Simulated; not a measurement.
**BeCo: from a trial structure to a relaxed crystal**

Theory: DFT PBE, scalar-relativistic, plane waves, PAW. Cutoff 420 eV, Γ-centred k mesh, Gaussian smearing, collinear spin, first started from parallel moments.

A relaxed cell is given with its space group left out.

```xyz
2
Lattice="1.2180 0.7032 3.5585 -1.2180 0.7032 3.5585 0.0000 -1.4064 3.5585" Properties=species:S:1:pos:R:3 pbc="T T T"
Be    0.0000    0.0000    0.0000
Co    0.0000    0.0000    5.3378
```

The zero of energy is the elements' standard structures at the same level; no fitted shifts are applied.

Task: What space group does it have?

Result: R-3m (No. 166). Conventional cell: a = 2.436 Å, c = 10.676 Å. Be is coordinated by 6 Co at 2.27 Å and 6 Be at 2.44 Å; around Co lie 6 Be at 2.27 Å and 6 Co at 2.44 Å.

Task: How far does it lie from the elements in energy?

Result: -0.10 eV/atom.

Task: Is it a metal?

Result: Yes, bands cross the Fermi level on the 24×24×24 mesh.

Task: What net moment does it keep?

Result: 0.00 μB per atom, with site moments up to 0.00 μB.

The final run used a 24×24×24 mesh on its 2-atom cell and 0.10 eV smearing. The k mesh leaves about 4 meV/atom of noise in metals. The cell came from a trial start, so BeCo may not exist in this structure.

Cost: 3 runs of about 6 core-minutes in all, on Arm Neoverse V2 (shared hosts).